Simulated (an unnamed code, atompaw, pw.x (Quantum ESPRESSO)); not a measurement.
## pw.x on fcc B: one setting changed

Potential: PAW, atompaw 4.2.0.5, PBE; core [He], reference 2s2 2p1; waves: 2s (bound): rc 2.35 bohr; 2s channel at 1.75 Ry: rc 1.55 bohr; 2p (bound): rc 2.35 bohr; 2p channel at 0.9 Ry: rc 2.35 bohr; 3d channel at 0.5 Ry: rc 1.85 bohr; local part: bessel scheme, radius 2.05 bohr; core correction: smooth core density matched at 1.90 bohr; augmentation: gaussian compensation charge, radius 2.05 bohr; PAW radius 2.35 bohr; waves and projectors: custom polynom vanderbiltortho.

The reference run (k-mesh 18³, cutoffs 40/400 Ry, Fermi–Dirac 0.01 Ry, mixing_beta 0.4, conv_thr 1e-9, no spin) gives 3.26 GPa at 5.898 Å³/atom, where all-electron LAPW gives -0.40 GPa. This run, with its own iteration cap, changes ecutwfc to 8, a wrong or extreme entry chosen on purpose.

```
&control
  calculation='scf', prefix='x', pseudo_dir='./', outdir='./tmp', tstress=.true., disk_io='none'
/
&system
  ibrav=0, nat=1, ntyp=1, ecutwfc=8, ecutrho=400, nbnd=8,
  occupations='smearing', smearing='fd', degauss=0.01
/
&electrons
  conv_thr=1e-09, mixing_beta=0.4, electron_maxstep=70
/
ATOMIC_SPECIES
B 1.0 B.UPF
CELL_PARAMETERS angstrom
  0.00000000 1.43403007 1.43403007
  1.43403007 0.00000000 1.43403007
  1.43403007 1.43403007 0.00000000
ATOMIC_POSITIONS crystal
B 0.0000 0.0000 0.0000
K_POINTS automatic
18 18 18 0 0 0
```

```bash
pw.x < B.scf.in > B.scf.out
```

Question: How does the run end?

Answer: It stops with "memory_report: more bands than PWs!".

```
Message from routine setup:
     using ibrav=0 with symmetry is DISCOURAGED, use correct ibrav instead
     lattice parameter (alat)  =       3.8324  a.u.
     unit-cell volume          =      39.8017 (a.u.)^3
     number of electrons       =         3.00
     number of Kohn-Sham states=            8
     kinetic-energy cutoff     =       8.0000  Ry
     charge density cutoff     =     400.0000  Ry
     scf convergence threshold =      1.0E-09
     Exchange-correlation= SLA PW PBX PBC
     number of k points=   195  Fermi-Dirac smearing, width (Ry)=  0.0100
     Error in routine memory_report (1):
     more bands than PWs!
```

The run took about 0.5 s on one core of a shared server CPU.

The version of Quantum ESPRESSO was 7.5.
